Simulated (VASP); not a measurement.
Input of a VASP 6.6.1 run:

The input INCAR:

```
SYSTEM = Te2Pt
PREC = Normal
ENCUT = 520
EDIFF = 1E-4
ISMEAR = 0
SIGMA = 0.15
LREAL = .False.
LASPH = .True.
NELM = 60
ALGO = Fast
ISIF = 3
LWAVE = .False.
LCHARG = .False.
GGA = PE
IBRION = 2
NSW = 24
EDIFFG = -0.08
KPAR = 2
```

KPOINTS

```
Automatic mesh
0
Gamma
  3 3 3
  0 0 0
```

POSCAR

```
Te2Pt
1.0
    0.0000000000      4.6733452800      4.6733452800
    4.6733452800      0.0000000000      4.6733452800
    4.6733452800      4.6733452800      0.0000000000
Te Pt
4 2
Direct
    0.6250000000      0.6250000000      0.6250000000
    0.6250000000      0.6250000000      0.1250000000
    0.6250000000      0.1250000000      0.6250000000
    0.1250000000      0.6250000000      0.6250000000
    0.2500000000      0.2500000000      0.2500000000
    0.0000000000      0.0000000000      0.0000000000
```

Potentials or basis: VASP PAW PBE potentials, release 64 (Te, Pt).

The run is started by

```bash
$ cat potpaw_PBE.64/Te/POTCAR potpaw_PBE.64/Pt/POTCAR > POTCAR
$ mpirun -np 2 vasp_std > vasp.out
```

**Question.** What does it give for the relaxed cell?

**Answer.** a = 6.088 Å, b = 6.088 Å, c = 6.088 Å, α = 60.00°, β = 60.00°, γ = 60.00°.

**Question.** Predict the space group after relaxing (to 0.05 Å).

**Answer.** Fd-3m (No. 227).

**Question.** Estimate the band gap on the k mesh.

**Answer.** None (metal or under the smearing width).

**Question.** Predict the relaxed volume.

**Answer.** 26.60 Å³/atom.

Step by step:
| step | energy change (eV) | largest force (eV/Å) | pressure (GPa) | volume (Å³) |
| --- | --- | --- | --- | --- |
| 1 | 0.0000 | 0.0000 | -7.31 | 204.13 |
| 2 | -1.3172 | 0.0000 | -0.72 | 161.62 |
| 3 | -1.3228 | 0.0000 | -0.40 | 159.58 |

Caveat: the k mesh is coarse (spacing up to 0.39 Å⁻¹), so the values aren't converged; the volume moved by over 15 % at a fixed basis, so the end points are rough. The run has no spin-orbit coupling, so splittings on Pt, Te are missing.

Time and hardware: the PBE cell relaxation behind this (6 atoms in its input) took 18 s of wall time on 2 MPI ranks of AMD EPYC 9R45 (Zen 5). The host was shared with other jobs.
